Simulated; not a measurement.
# Replacing Th by Y in ThPb₃

```
Th Pb
1.0
     4.82623    0.00000    0.00000
     0.00000    4.82623    0.00000
     0.00000    0.00000    4.82623
Th Pb
1 3
Direct
  0.00000 0.00000 0.00000
  0.00000 0.50000 0.50000
  0.50000 0.00000 0.50000
  0.50000 0.50000 0.00000
```

Computed with plane-wave PAW DFT: PBEsol, 420 eV cutoff, 7×7×7 Γ-centred mesh, fermi-dirac occupations of width 0.100 eV. Spin: none. Single points at fixed atoms.

Now every Th is replaced by Y on the same fractional sites, and the cell goes from 28.10 to 28.57 Å³ an atom (a = 4.853 Å, b = 4.853 Å, c = 4.853 Å, α = 90.00°, β = 90.00°, γ = 90.00°; 7×7×7 Γ-centred mesh, fermi-dirac occupations of width 0.100 eV).

Task: Give the results for both cells and read them.

Result: The runs give:

```json
{"quantity": "pressure (GPa)", "ThPb₃": "0.3", "YPb$_{3}$": "-1.5"}
{"quantity": "formation energy (eV/atom)", "ThPb₃": "-0.276", "YPb$_{3}$": "-0.348"}
```

Mean Bader charges in e: Th +1.34 becomes Y +1.39; Pb -0.45 → -0.46. Y is about as electronegative as Th (Pauling 1.22 against 1.30), and the charges barely move. Neither shows a clear gap on its mesh.

Origins: ThPb3, a known structure type with other elements put in, at an estimated volume; YPb3, a known structure type with other elements put in, at an estimated volume. An invented cell need not be a known compound.

Caveats: atoms and cells are not relaxed; pressure is positive in compression; a dash marks a value that doesn't apply or isn't given.

Run times: of two timed runs behind this (inputs of 4 atoms), the shorter took 18 s of wall time and the longer 24 s, on one thread (processor not recorded). The program was a development build.
